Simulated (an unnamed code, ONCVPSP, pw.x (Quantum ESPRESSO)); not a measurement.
# From atom to crystal: ONCV potential for C

C, optimised norm-conserving Vanderbilt (ONCV), made with ONCVPSP 4.0.1.1 (patched build) (PBE, scalar-relativistic). Core [He], reference 2s2 (charge +2). Waves: 2s: rc 1.20 bohr, ncon 3, nbas 6, qcut 6.5 1/bohr, 2 projectors, debl 1.4 Ha; p scattering state at 0.02 Ha: rc 1.15 bohr, ncon 4, nbas 8, qcut 7.3 1/bohr, local; d scattering state at 0.02 Ha: rc 1.20 bohr, ncon 3, nbas 7, qcut 10.5 1/bohr, 3 projectors, debl 3 Ha. Local part: the p channel. Core correction: Teter function, fcfact 3, rcfact 1.5.

In the s channel the program set the typed energies aside and used -1.484, 0.250 Ha. In the p channel the program set the typed energies aside and used 0.050 Ha.

Crystal test: bcc C in pw.x 7.5, no spin, 18³ k-points, Fermi–Dirac smearing 0.01 Ry, cutoffs 80/320 Ry. The reference is all-electron LAPW (unnamed code) with the same functional, mesh and smearing; V0 and B0 come from Birch–Murnaghan fits to the pressures at five volumes. Errors are pseudo minus all-electron; Δ is the rms difference of the E(V) curves that follow from these fits, minima aligned, over ±6 % about the mean V0. Mesh and smearing are coarse, so the numbers serve the comparison and aren't converged zero-temperature values; the lattice is a test structure that the element need not adopt.

```json
{"V (Å³/atom)": "6.226", "P all-electron (GPa)": "15.56", "P pseudo (GPa)": "29.07"}
{"V (Å³/atom)": "6.390", "P all-electron (GPa)": "9.46", "P pseudo (GPa)": "22.24"}
{"V (Å³/atom)": "6.554", "P all-electron (GPa)": "4.10", "P pseudo (GPa)": "16.21"}
{"V (Å³/atom)": "6.718", "P all-electron (GPa)": "-0.60", "P pseudo (GPa)": "10.90"}
{"V (Å³/atom)": "6.882", "P all-electron (GPa)": "-4.71", "P pseudo (GPa)": "6.24"}
```

All-electron: a0 = 2.375 Å (V0 = 6.70 Å³/atom), B0 = 182.8 GPa.

Pseudopotential: mean pressure error (GPa): +12.17. The pressure does not cross zero within the volumes sampled, so no fit is given. This is a poor potential for the solid. The generator flags a localised state at positive energy (s at 7 eV).

Problem. At the middle volume, how do free energy and pressure move when the wave cutoff is lowered (ecutrho kept at four times it)?

Solution.

| cutoff (Ry) | shift of F (meV/atom) | shift of P (GPa) |
| --- | --- | --- |
| 36 | +699.9 | -43.84 |
| 48 | +95.2 | -11.46 |
| 64 | +9.3 | +1.90 |

The run at the middle volume (195 k-points, 8 iterations) took about 5.5 s on one core of a shared host (AMD EPYC 9R45 96-Core Processor, 96 threads, 376 GiB, load 15).
